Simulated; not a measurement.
# YCuO2: the cost of one run

Program: an electronic-structure code. Level of theory: reference: DFT, r2SCAN, plane waves, PAW. These are calculated values, not measurements.

4 further runs of the same task are left out: 1 for a known fault of the program, 3 that didn't finish.

### 1 Starting point

Symmetry: R-3m, No. 166, trigonal system. Conventional cell: a = 3.533 Å, b = 3.533 Å, c = 16.996 Å, α = 90.00°, β = 90.00°, γ = 120.00°. Cu (site symmetry -3m) has 2 O at 1.81 Å as nearest neighbours. Y (site symmetry -3m) is surrounded by 6 O at 2.28 Å. O (site symmetry 3m) has 1 Cu at 1.81 Å and 3 Y at 2.28 Å as nearest neighbours.

Structure file:

```xyz
4
Lattice="1.7666 1.0199 5.6653 -1.7666 1.0199 5.6653 0.0000 -2.0398 5.6653" Properties=species:S:1:pos:R:3 pbc="T T T"
Cu    0.0000    0.0000    0.0000
Y     0.0000    0.0000    8.4980
O     0.0000    0.0000    1.8085
O     0.0000    0.0000   15.1875
```

### 2 Baseline

File input.yaml:

```yaml
crystal:
  lattice:
    - [1.7665531337, 1.0199199272, 5.6653092106]
    - [-1.7665531337, 1.0199199272, 5.6653092106]
    - [0.0, -2.0398398546, 5.6653092105]
  atoms:
    - { symbol: Cu, position: [0.0, 0.0, 0.0] }
    - { symbol: "Y", position: [0.5, 0.5, 0.5] }
    - { symbol: O, position: [0.1064056242, 0.1064056242, 0.1064056242] }
    - { symbol: O, position: [0.8935943758, 0.8935943758, 0.8935943758] }
kpoints:
  mp_grid: { grid: [6, 6, 6] }
hamiltonian:
  xc: r2scan
scf:
  occupations: { method: fixed }
  n_extra_bands: 5
output:
  forces: true
  stress: true
  eigenvalues: true
```

The run is started by

```console
dft run input.yaml --threads 4 --pin off --max-ram 3686MiB --backend cpu --events-out ev --progress --plain --runs-dir out
```

What time and memory should one allow on 4 threads of an x86-64 CPU, shared host?

About 1.2 s, with a peak of 0.6 GiB.
